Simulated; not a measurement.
All numbers below come from DFT PBE, scalar-relativistic, plane waves, PAW. Settings: cutoff 420 eV, Γ-centred meshes spaced at most about 0.3 Å⁻¹, and about 0.25 Å⁻¹ or finer for metals (2π included), Gaussian smearing. No spin polarisation.

These are static total energies at zero pressure.

Two forms of Ta2Ru3 were relaxed alike.

A. Space group P6_3/mmc (No. 194), hexagonal, a = 2.798 Å, c = 23.100 Å. Ta is surrounded by 6 Ta at 2.80 Å, 3 Ru at 2.87 Å and 3 Ta at 3.08 Å; Ru on a site of symmetry -6m2 is surrounded by 12 Ru at 2.64–2.80 Å; around Ru on a site of symmetry 3m lie 9 Ru at 2.64–2.80 Å and 3 Ta at 2.87 Å.

B. Space group P-6m2 (No. 187), hexagonal, a = 2.798 Å, c = 23.107 Å. Ta on a site of symmetry -6m2 has 6 Ta at 2.80 Å and 6 Ta at 3.09 Å; Ta on a site of symmetry 3m is surrounded by 6 Ta at 2.80 Å, 3 Ru at 2.87 Å and 3 Ta at 3.09 Å; Ta on a second site of symmetry -6m2 is surrounded by 6 Ta at 2.80 Å and 6 Ru at 2.87 Å; Ru on its first site is surrounded by 9 Ru at 2.64–2.80 Å and 3 Ta at 2.87 Å; Ru on its second site is surrounded by 9 Ru at 2.64–2.80 Å and 3 Ta at 2.87 Å; 1 more site not described.

Question: Which placement of the atoms is lower in energy, and by how much?

Answer: They are level within the accuracy (2 meV/atom apart, with A the lower in these runs). The two share one framework of sites and differ in which element sits where. A has Ta and Ru ordered on hcp sites, space group P6_3/mmc (No. 194), 15.7 Å³/atom and no gap on its mesh; B has Ta and Ru ordered on hcp sites, space group P-6m2 (No. 187), 15.7 Å³/atom and no gap. Counting all near atoms (those within 1.25 times the shortest distance at each site; a plus sign parts nearer from farther groups; a slash parts the counts of unlike sites), A has Ta 12, Ru 12 and B has Ta 12/6+6, Ru 12. Even the lower one lies +0.10 eV/atom against the reference forms of the elements (uncorrected), so neither is stable at this level. Both come from invented guesses. The lowest form computed isn't among them: it has Ta and Ru ordered on hcp sites, space group P-6m2 (No. 187), 15.6 Å³/atom and lies 55 meV/atom below the best shown.

The k mesh leaves some 4 meV/atom of noise in the energy of each metallic cell. These runs have no spin–orbit coupling, which can matter for Ta. Cells relaxed within their symmetry can be saddle points.
